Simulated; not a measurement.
**Structures of Ti₃TeP₄: which is lowest?**

Plane-wave DFT with scalar-relativistic PAW potentials, cutoff 420 eV, Γ-centred meshes chosen by cell and gap, Gaussian smearing with energies taken to zero width. Every cell was relaxed (cell and atoms) in a run of its own, within the symmetry of its start. Functional: PBE.

Relaxed structures (starts from databases or built by putting these elements on another compound's sites):
A. P-43m, 8 atoms in the computed cell, a = 5.368 Å; sites (symmetry × multiplicity) Ti -42.m × 3, Te -43m × 1, P .3m × 4; start: built
B. Im-3m, 8 atoms in the computed cell, a = 6.372 Å; sites (symmetry × multiplicity) Ti 4/mm.m × 6, Te m-3m × 2, P .-3m × 8; start: built

Rank them by energy. Could pressure change the order?

```csv
structure,group,E − E(lowest) (meV/atom),V (Å³/atom),gap on mesh (eV)
B,Im-3m,0.0,16.17,0.00
A,P-43m,42,19.33,0.00
```

B is lowest, 42 meV/atom under A. The lowest is also the densest of these, so pressure wouldn't bring one of the others in at first order. Other structures may lie lower than all of these, and vibrations aren't counted.

Spin-orbit coupling is left out, which matters for the bands of heavy elements.

Cost: of two timed runs behind this (PBE cell relaxation; inputs of 8 atoms), the shorter took 20 s of wall time and the longer 70 s, on one thread of Arm Neoverse V2. Launch command: `dft run input.yaml --threads 1 --pin off --max-ram 2560MiB --backend cpu --events-out ev --progress --plain --runs-dir out`. The hosts were shared with other jobs. The program was a development build.
